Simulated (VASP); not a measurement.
**Be2C in VASP: how settings move the r2SCAN single point**

Aim: see what changed inputs do to the r2SCAN single point of Be2C built on the antifluorite prototype, under +4.0 % equal strain in all directions.

The runs shown are made with VASP 6.6.1. PAW datasets, plane waves. Calculated at 0 K for a non-magnetic cell.

## Step 1: The structure to begin with

The cell comes from an earlier relaxation with r2SCAN in another program.

The symmetry is Fm-3m (No. 225, cubic); conventional cell a = 4.494 Å, 7.56 Å³ an atom. C has 8 Be at 1.95 Å; Be has 4 C at 1.95 Å.

Structure file:

```
CELL_PARAMETERS angstrom
0.00000 2.24691 2.24691
2.24691 0.00000 2.24691
2.24691 2.24691 0.00000
ATOMIC_POSITIONS crystal
C 0.00000 0.00000 0.00000
Be 0.25000 0.25000 0.25000
Be 0.75000 0.75000 0.75000
```

## Step 2: Reference

INCAR reads:

```
ENCUT = 520.000000
SIGMA = 0.010000
EDIFF = 1.00e-07
ALGO = Normal
METAGGA = R2SCAN
PREC = Accurate
IBRION = -1
ISIF = 2
ISMEAR = 0
NBANDS = 11
NELM = 120
NSW = 0
LASPH = .TRUE.
LCHARG = .TRUE.
LELF = .TRUE.
LWAVE = .FALSE.
LREAL = .FALSE.
```

KPOINTS reads:

```
KPOINTS created by Atomic Simulation Environment
0
Gamma
10 10 10
0 0 0
```

POSCAR reads:

```
C  Be
 1.0000000000000000
     0.0000000000000000    2.2469050639999999    2.2469050639999999
     2.2469050639999999    0.0000000000000000    2.2469050639999999
     2.2469050639999999    2.2469050639999999    0.0000000000000000
 C   Be
   1   2
Cartesian
  0.0000000000000000  0.0000000000000000  0.0000000000000000
  1.1234525319999999  1.1234525319999999  1.1234525319999999
  3.3703575959999998  3.3703575959999998  3.3703575959999998
```

A file KPOINTS_OPT adds named points for the levels; it doesn't enter the self-consistent loop.

Potentials: the recommended PBE PAW datasets, 8 valence electrons.

On the command line:

```
$ mpirun -np 1 vasp_std
```

The closing lines of the self-consistent loop in OSZICAR:

```text
DAV:  10    -0.193168437216E+02   -0.85442E-04   -0.25580E-04  1082   0.142E-01    0.123E-02
DAV:  11    -0.193168450717E+02   -0.13501E-05   -0.82077E-06  1289   0.203E-02    0.214E-03
DAV:  12    -0.193168449879E+02    0.83725E-07   -0.38401E-07  1181   0.578E-03
   1 F= -.19316845E+02 E0= -.19316845E+02  d E =-.197280E-57
```

Run time: 27 s. Hardware: 1 MPI rank of Intel Xeon Platinum 8488C, shared host; peak memory 0.15 GiB.

It gives: energy (σ→0) -19.3168 eV, pressure -18.90 GPa, gap on the mesh 1.46 eV.

## Step 3: Altered input 1

INCAR reads:

```
ENCUT = 520.000000
SIGMA = 0.010000
EDIFF = 1.00e-07
ALGO = Normal
METAGGA = R2SCAN
IBRION = -1
ISIF = 2
ISMEAR = 0
NBANDS = 11
NSW = 0
LASPH = .TRUE.
LCHARG = .FALSE.
LWAVE = .FALSE.
LREAL = .FALSE.
PREC = Single
NELM = 85
```

KPOINTS is that of step 2.

POSCAR is that of step 2.

On the command line:

```
$ mpirun -np 1 vasp_std
```

Printed to the terminal (iteration lines stand in OSZICAR):

```text
POSCAR found type information on POSCAR C Be
 POSCAR found :  2 types and       3 ions
 -----------------------------------------------------------------------------
|                                                                             |
|                                                                             |
|     You enforced a specific xc type in the INCAR file but a different       |
|     I HOPE YOU KNOW WHAT YOU ARE DOING!                                     |
|                                                                             |
 -----------------------------------------------------------------------------

 LDA part: xc-table for (None), standard interpolation
 POSCAR, INCAR and KPOINTS ok, starting setup
 FFT: planning ... GRIDC
 FFT: planning ... GRID_SOFT
 FFT: planning ... GRID
 WAVECAR not read
 entering main loop
```

OSZICAR:

```text
N       E                     dE             d eps       ncg     rms          rms(c)
DAV:   1    -0.487873516439E+00   -0.48787E+00   -0.38196E+03  1034   0.672E+02
DAV:   2    -0.206800607052E+02   -0.20192E+02   -0.18882E+02  1419   0.119E+02
DAV:   3    -0.214234126143E+02   -0.74335E+00   -0.74040E+00  1344   0.172E+01
DAV:   4    -0.214272451144E+02   -0.38325E-02   -0.38319E-02  1200   0.143E+00
DAV:   5    -0.214272638688E+02   -0.18754E-04   -0.18754E-04  1322   0.930E-02    0.488E+00
DAV:   6    -0.192277817038E+02    0.21995E+01   -0.28107E+00  1177   0.808E+00    0.224E+00
DAV:   7    -0.192906185103E+02   -0.62837E-01   -0.22338E-01  1224   0.309E+00    0.134E+00
DAV:   8    -0.193170615230E+02   -0.26443E-01   -0.41766E-02  1046   0.162E+00    0.242E-01
DAV:   9    -0.193170333646E+02    0.28158E-04   -0.37500E-04  1260   0.160E-01    0.652E-02
DAV:  10    -0.193171189434E+02   -0.85579E-04   -0.25673E-04  1082   0.142E-01    0.126E-02
DAV:  11    -0.193171203310E+02   -0.13876E-05   -0.85217E-06  1292   0.206E-02    0.216E-03
DAV:  12    -0.193171202422E+02    0.88751E-07   -0.39378E-07  1187   0.585E-03
   1 F= -.19317120E+02 E0= -.19317120E+02  d E =-.140303E-57
```

Parts of OUTCAR:

```text
k-points           NKPTS =     47   k-points in BZ     NKDIM =     47   number of bands    NBANDS=     11

   NELECT =       8.0000    total number of electrons

   dimension x,y,z NGX =    24 NGY =   24 NGZ =   24
   dimension x,y,z NGXF=    24 NGYF=   24 NGZF=   24

  energy-cutoff  :      520.00
  volume of cell :       22.69
      direct lattice vectors                 reciprocal lattice vectors
     0.000000000  2.246905064  2.246905064    -0.222528316  0.222528316  0.222528316
     2.246905064  0.000000000  2.246905064     0.222528316 -0.222528316  0.222528316
     2.246905064  2.246905064  0.000000000     0.222528316  0.222528316 -0.222528316

 k-points in reciprocal lattice and weights: KPOINTS created by Atomic Simulation Env
   0.00000000  0.00000000  0.00000000       0.001
   0.10000000  0.00000000  0.00000000       0.008
   0.20000000  0.00000000  0.00000000       0.008
   0.30000000  0.00000000  0.00000000       0.008
   0.40000000  0.00000000  0.00000000       0.008
   0.50000000  0.00000000  0.00000000       0.004
   0.10000000  0.10000000  0.00000000       0.006
   0.20000000  0.10000000  0.00000000       0.024
[... 39 more k-points ...]

 E-fermi :   6.7966

 k-point     1 :       0.0000    0.0000    0.0000
  band No.  band energies     occupation
      1      -8.4285      2.00000
      2       6.6860      2.00000
      3       6.6860      2.00000
      4       6.6860      2.00000
      5      11.0737      0.00000
      6      11.0737      0.00000
      7      11.0737      0.00000
      8      12.8089      0.00000
      9      20.1805      0.00000
     10      20.1805      0.00000
     11      20.1805      0.00000

 k-point     2 :       0.1000    0.0000    0.0000
  band No.  band energies     occupation
      1      -8.2717      2.00000
      2       5.4131      2.00000
      3       6.4100      2.00000
      4       6.4101      2.00000
      5      11.4892      0.00000
      6      11.4892      0.00000
      7      11.7291      0.00000
      8      13.3490      0.00000
      9      19.0283      0.00000
     10      19.0283      0.00000
     11      20.4478      0.00000

 k-point     3 :       0.2000    0.0000    0.0000
  band No.  band energies     occupation
      1      -7.8101      2.00000
      2       3.1395      2.00000
      3       5.8636      2.00000
      4       5.8637      2.00000
      5      12.2109      0.00000
      6      12.2109      0.00000
      7      12.2910      0.00000
      8      14.7115      0.00000
      9      18.0589      0.00000
     10      18.0589      0.00000
     11      21.1952      0.00000

 k-point     4 :       0.3000    0.0000    0.0000
  band No.  band energies     occupation
      1      -7.0827      2.00000
      2       0.9099      2.00000
      3       5.3742      2.00000
      4       5.3742      2.00000
      5      12.3934      0.00000
      6      12.3934      0.00000
      7      12.6726      0.00000
      8      15.8487      0.00000
      9      18.5479      0.00000
     10      18.5479      0.00000
     11      22.1046      0.00000

[... the tables of k-points 5 to 47 left out ...]

  Total       -2.6748176     -2.6748176     -2.6748176     -0.0000000      0.0000000      0.0000000
  in kB     -188.8950521   -188.8950521   -188.8950521     -0.0000000      0.0000000      0.0000000
  external PRESSURE =    -188.8950521 kB  Pullay stress =       0.0000000 kB

 POSITION                                       TOTAL-FORCE (eV/Angst)
 -----------------------------------------------------------------------------------
      0.00000      0.00000      0.00000        -0.000000      0.000000      0.000000
      1.12345      1.12345      1.12345         0.000000      0.000000     -0.000000
      3.37036      3.37036      3.37036        -0.000000     -0.000000      0.000000
 -----------------------------------------------------------------------------------
    total drift:                                0.000000      0.000000      0.000000

  FREE ENERGIE OF THE ION-ELECTRON SYSTEM (eV)
  ---------------------------------------------------
  free  energy   TOTEN  =       -19.3171202422 eV

  energy  without entropy=      -19.3171202422  energy(sigma->0) =      -19.31712024
```

It took 21 s on 1 MPI rank of Intel Xeon Platinum 8488C, shared host; peak memory 0.12 GiB.

Changed: PREC = Single, NELM = 85. The run ends normally. Against the reference the energy moves by -0.1 meV/atom.

## Step 4: Altered input 2

INCAR reads:

```
SIGMA = 0.010000
EDIFF = 1.00e-07
ALGO = Normal
PREC = Accurate
IBRION = -1
ISIF = 2
ISMEAR = 0
NBANDS = 11
NELM = 120
NSW = 0
LASPH = .TRUE.
LCHARG = .FALSE.
LWAVE = .FALSE.
LREAL = .FALSE.
METAGGA = RSCAN
ENCUT = 250
```

KPOINTS is that of step 2.

POSCAR is that of step 2.

On the command line:

```
$ mpirun -np 1 vasp_std
```

Standard output, without the iteration lines:

```text
POSCAR found type information on POSCAR C Be
 POSCAR found :  2 types and       3 ions
 -----------------------------------------------------------------------------
|                                                                             |
|                                                                             |
|     You enforced a specific xc type in the INCAR file but a different       |
|     I HOPE YOU KNOW WHAT YOU ARE DOING!                                     |
|                                                                             |
 -----------------------------------------------------------------------------

 LDA part: xc-table for (None), standard interpolation
 POSCAR, INCAR and KPOINTS ok, starting setup
 FFT: planning ... GRIDC
 FFT: planning ... GRID_SOFT
 FFT: planning ... GRID
 WAVECAR not read
 entering main loop
```

OSZICAR:

```text
N       E                     dE             d eps       ncg     rms          rms(c)
DAV:   1    -0.105369921973E+02   -0.10537E+02   -0.24856E+03  1093   0.370E+02
DAV:   2    -0.217139426267E+02   -0.11177E+02   -0.10884E+02  1372   0.742E+01
DAV:   3    -0.219582704088E+02   -0.24433E+00   -0.24401E+00  1288   0.892E+00
DAV:   4    -0.219586360655E+02   -0.36566E-03   -0.36563E-03  1176   0.397E-01
DAV:   5    -0.219586365051E+02   -0.43965E-06   -0.43965E-06  1314   0.130E-02    0.451E+00
DAV:   6    -0.199917524484E+02    0.19669E+01   -0.19597E+00  1098   0.650E+00    0.197E+00
DAV:   7    -0.199946874024E+02   -0.29350E-02   -0.18945E-01  1295   0.248E+00    0.109E+00
DAV:   8    -0.200142969829E+02   -0.19610E-01   -0.23690E-02  1079   0.981E-01    0.155E-01
DAV:   9    -0.200142655062E+02    0.31477E-04   -0.33268E-04  1269   0.119E-01    0.416E-02
DAV:  10    -0.200143226327E+02   -0.57127E-04   -0.79570E-05  1124   0.681E-02    0.966E-03
DAV:  11    -0.200143185850E+02    0.40477E-05   -0.11822E-05  1227   0.168E-02    0.288E-03
DAV:  12    -0.200143182407E+02    0.34432E-06   -0.71503E-07  1127   0.529E-03    0.530E-04
DAV:  13    -0.200143182212E+02    0.19437E-07   -0.20190E-08   535   0.952E-04
   1 F= -.20014318E+02 E0= -.20014318E+02  d E =-.645993E-23
```

Parts of OUTCAR:

```text
k-points           NKPTS =     47   k-points in BZ     NKDIM =     47   number of bands    NBANDS=     11

   NELECT =       8.0000    total number of electrons

   dimension x,y,z NGX =    16 NGY =   16 NGZ =   16
   dimension x,y,z NGXF=    32 NGYF=   32 NGZF=   32

  energy-cutoff  :      250.00
  volume of cell :       22.69
      direct lattice vectors                 reciprocal lattice vectors
     0.000000000  2.246905064  2.246905064    -0.222528316  0.222528316  0.222528316
     2.246905064  0.000000000  2.246905064     0.222528316 -0.222528316  0.222528316
     2.246905064  2.246905064  0.000000000     0.222528316  0.222528316 -0.222528316

 k-points in reciprocal lattice and weights: KPOINTS created by Atomic Simulation Env
   0.00000000  0.00000000  0.00000000       0.001
   0.10000000  0.00000000  0.00000000       0.008
   0.20000000  0.00000000  0.00000000       0.008
   0.30000000  0.00000000  0.00000000       0.008
   0.40000000  0.00000000  0.00000000       0.008
   0.50000000  0.00000000  0.00000000       0.004
   0.10000000  0.10000000  0.00000000       0.006
   0.20000000  0.10000000  0.00000000       0.024
[... 39 more k-points ...]

 E-fermi :   6.8021

 k-point     1 :       0.0000    0.0000    0.0000
  band No.  band energies     occupation
      1      -8.5414      2.00000
      2       6.7369      2.00000
      3       6.7369      2.00000
      4       6.7369      2.00000
      5      11.0049      0.00000
      6      11.0049      0.00000
      7      11.0049      0.00000
      8      12.6281      0.00000
      9      20.0564      0.00000
     10      20.0564      0.00000
     11      20.0564      0.00000

 k-point     2 :       0.1000    0.0000    0.0000
  band No.  band energies     occupation
      1      -8.3860      2.00000
      2       5.4067      2.00000
      3       6.4471      2.00000
      4       6.4471      2.00000
      5      11.4325      0.00000
      6      11.4325      0.00000
      7      11.6528      0.00000
      8      13.2363      0.00000
      9      18.9347      0.00000
     10      18.9347      0.00000
     11      20.3267      0.00000

 k-point     3 :       0.2000    0.0000    0.0000
  band No.  band energies     occupation
      1      -7.9298      2.00000
      2       3.0638      2.00000
      3       5.8755      2.00000
      4       5.8755      2.00000
      5      12.1608      0.00000
      6      12.1608      0.00000
      7      12.1661      0.00000
      8      14.6772      0.00000
      9      17.9887      0.00000
     10      17.9887      0.00000
     11      21.0877      0.00000

 k-point     4 :       0.3000    0.0000    0.0000
  band No.  band energies     occupation
      1      -7.2122      2.00000
      2       0.8243      2.00000
      3       5.3398      2.00000
      4       5.3398      2.00000
      5      12.3214      0.00000
      6      12.3214      0.00000
      7      12.5300      0.00000
      8      15.8321      0.00000
      9      18.5043      0.00000
     10      18.5043      0.00000
     11      22.0321      0.00000

[... the tables of k-points 5 to 47 left out ...]

  Total       -4.9856312     -4.9856312     -4.9856312     -0.0000000      0.0000000      0.0000000
  in kB     -352.0842243   -352.0842243   -352.0842243     -0.0000000      0.0000000      0.0000000
  external PRESSURE =    -352.0842243 kB  Pullay stress =       0.0000000 kB

 POSITION                                       TOTAL-FORCE (eV/Angst)
 -----------------------------------------------------------------------------------
      0.00000      0.00000      0.00000         0.000000      0.000000      0.000000
      1.12345      1.12345      1.12345        -0.000000     -0.000000     -0.000000
      3.37036      3.37036      3.37036         0.000000      0.000000      0.000000
 -----------------------------------------------------------------------------------
    total drift:                                0.000000     -0.000000     -0.000000

  FREE ENERGIE OF THE ION-ELECTRON SYSTEM (eV)
  ---------------------------------------------------
  free  energy   TOTEN  =       -20.0143182212 eV

  energy  without entropy=      -20.0143182212  energy(sigma->0) =      -20.01431822
```

Run time: 10 s. Hardware: 1 MPI rank of Intel Xeon Platinum 8488C, shared host; peak memory 0.11 GiB.

Changed: METAGGA = RSCAN, ENCUT = 250. The run ends normally. Its total energy is on another scale than the reference's; the pressure goes from -18.9 to -35.2 GPa, the gap on the mesh goes from 1.46 to 1.32 eV. The functional is now rSCAN, on datasets made with PBE. These settings are too coarse to quote the result as the crystal's.

[end of part 1 of 2]
